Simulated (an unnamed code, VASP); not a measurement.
# CuO in VASP and in the unnamed code

INCAR

```
PREC     = Accurate       # precision mode
ENCUT    = 520            # plane-wave cutoff, eV
EDIFF    = 1E-7           # SCF threshold, eV
ISMEAR   = -1             # smearing method
SIGMA    = 0.05           # smearing width, eV
LREAL    = F              # projectors in reciprocal space
LASPH    = T              # aspherical terms in the spheres
NELM     = 80             # most SCF steps
ALGO     = Normal         # electronic algorithm
ISIF     = 2              # what is computed and relaxed
LWAVE    = F              # write WAVECAR
LCHARG   = T              # write CHGCAR
GGA      = PE             # functional
LELF     = T              # ELF
LVHAR    = T            
NBANDS   = 16             # bands
```

The input KPOINTS:

```
Automatic mesh
0
Gamma
  10 10 10
```

The input POSCAR:

```
CuO
1.0
    2.5861406542      0.0000000000      0.0000000000
    0.0000000000      2.5861406542      0.0000000000
    0.0000000000      0.0000000000      2.5861406542
Cu O
1 1
Direct
    0.0000000000      0.0000000000      0.0000000000
    0.5000000000      0.5000000000      0.5000000000
```

input.yaml

```yaml
crystal:
  lattice:
    - [2.5861406542, 0.0, 0.0]
    - [0.0, 2.5861406542, 0.0]
    - [0.0, 0.0, 2.5861406542]
  atoms:
    - { symbol: Cu, position: [0.0, 0.0, 0.0] }
    - { symbol: O, position: [0.5, 0.5, 0.5] }
hamiltonian:
  xc: pbe
  pseudopotentials: { kind: paw }
kpoints:
  mp_grid: { grid: [10, 10, 10] }
scf:
  occupations: { method: fermi_dirac, width: 0.05 }
output:
  forces: true
  stress: true
  eigenvalues: true
  write_density: true
  write_potential: true
  elf: true
  volumetric_format: npy
```

Measurements of this composition are mostly on another form, of space group No. 15.

Alike in both runs: task single point; functional PBE; k mesh 10 × 10 × 10; occupations fermi-dirac, width 0.05 eV; no spin polarisation.

```csv
,VASP,unnamed code
version,VASP 6.6.1,unnamed code
potentials or method,"VASP PAW PBE potentials, release 64 (Cu, O)",unnamed-code PAW
plane-wave cutoff (eV),520,420
valence electrons in the cell,17,25
```

|  | VASP | unnamed code | unnamed code less VASP |
| --- | --- | --- | --- |
| gap on the k mesh at the Fermi level (eV) | none | none | - |
| pressure (GPa) | 11.4 | 11.2 | -0.20 |

A gap of «none» marks a metal or a gap that the smearing closes. The two sets of potentials don't hold the same shells in valence.

Caveats: an odd number of electrons without spin polarisation forces a metal; a magnetic or distorted state may lie lower; the run has no spin polarisation; semilocal functionals often make such compounds metallic where correlation or magnetic order opens a gap, which also shifts bond lengths; the pressure holds a Pulay correction of +0.8 GPa for the finite cutoff (unnamed code).

Cost of the runs:

|  | VASP | unnamed code |
| --- | --- | --- |
| wall time | not given | 2.3 s |
| run on | 1 core | 2 threads |
| processor | AMD EPYC 7R43 (Zen 3) | AMD EPYC (Zen 3) |
| launch command | `mpirun -np 1 vasp_std > vasp.out` | `dft run input.yaml --threads 2 --pin off --max-ram 5632MiB --backend cpu --events-out ev --progress --plain --runs-dir out` |

Each run was timed once on a shared host, so it is rough. A time includes anything else that the run computed. The unnamed code was a development build. These times show the scale of the cost.
